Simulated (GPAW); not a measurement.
Wanted: an ASE script for a GPAW 26.7.0 run.

```yaml
Task: optical spectrum
Functional: PBE
Potentials_or_basis: GPAW PAW data sets (gpaw-data 1.2.1)
Cutoff: 500 eV
Basis: pw
k_mesh: 8 × 8 × 8
Occupations: fermi-dirac, width 0.05 eV
Spin: no spin polarisation
Eta: 0.1 eV
Response_ecut: 50 eV
Scissors: 0 eV
Kernel: RPA
Maxiter: 150
Response_k_mesh: 26 × 26 × 26
Domega0: 0.05 eV
Omega2: 10 eV
Response_bands: 27
Directions: "[\"x\"]"
Intraband: yes
```

Crystal: AlCu.

```xyz
2
Lattice="0.0000 2.3010 2.3010 2.3010 0.0000 2.3010 2.3010 2.3010 0.0000" Properties=species:S:1:pos:R:3 pbc="T T T"
Al    3.4515    3.4515    3.4515
Cu    0.0000    0.0000    0.0000
```

The cell was built by a generator and needn't be a form met in nature.

These files were run (other wordings do the same):

run.py

```python
from ase import Atoms
from ase.dft.bandgap import bandgap
from ase.io import write
from gpaw import GPAW, PW
from gpaw.response.df import DielectricFunction

atoms = Atoms(['Al', 'Cu'],
              cell=[[0.0, 2.3010288559, 2.3010288559],
                    [2.3010288559, 0.0, 2.3010288559],
                    [2.3010288559, 2.3010288559, 0.0]],
              scaled_positions=[[0.75, 0.75, 0.75],
                                [0.0, 0.0, 0.0]],
              pbc=True)

calc = GPAW(mode=PW(500),
            xc='PBE',
            kpts={'size': (8, 8, 8), 'gamma': True},
            occupations={'name': 'fermi-dirac', 'width': 0.05},
            nbands=17,
            convergence={'density': 1e-06},
            maxiter=150,
            txt='gpaw.txt')
atoms.calc = calc
energy = atoms.get_potential_energy()
calc.write('gs.gpw')
write('result.traj', atoms)
print(f'Energy: {energy:.6f} eV')
print('Fermi level:', round(calc.get_fermi_level(), 4), 'eV')
print(f'Gap: {bandgap(calc)[0]:.4f} eV, direct: {bandgap(calc, direct=True)[0]:.4f} eV')

dense = calc.fixed_density(kpts={'size': (26, 26, 26), 'gamma': True},
                           nbands=33, convergence={'bands': 27, 'eigenstates': 1e-7},
                           update_fermi_level=True, txt='dense.txt')
dense.write('dense.gpw', mode='all')

df = DielectricFunction('dense.gpw', frequencies={'type': 'nonlinear', 'domega0': 0.05, 'omega2': 10},
                        eta=0.1, ecut=50, nbands=27, rate='eta', txt='df.txt')
for direction in ['x']:
    df.get_dielectric_function(xc='RPA', direction=direction, filename=f'df_{direction}.csv')
```

Potentials or basis: GPAW PAW data sets (gpaw-data 1.2.1), pw.

Launch:

```console
$ OMP_NUM_THREADS=1 python run.py
```

Results of the run:

- Band gap on the k mesh: none (metal or under the smearing width)

Caveat: the intraband term hangs on this k mesh; the long-wavelength limit can be off by several per cent where d states take part; independent-particle spectra lack excitons.

It took 4.5 min on 1 thread of Arm Neoverse V1, with other jobs on the host, peak memory 0.54 GiB.
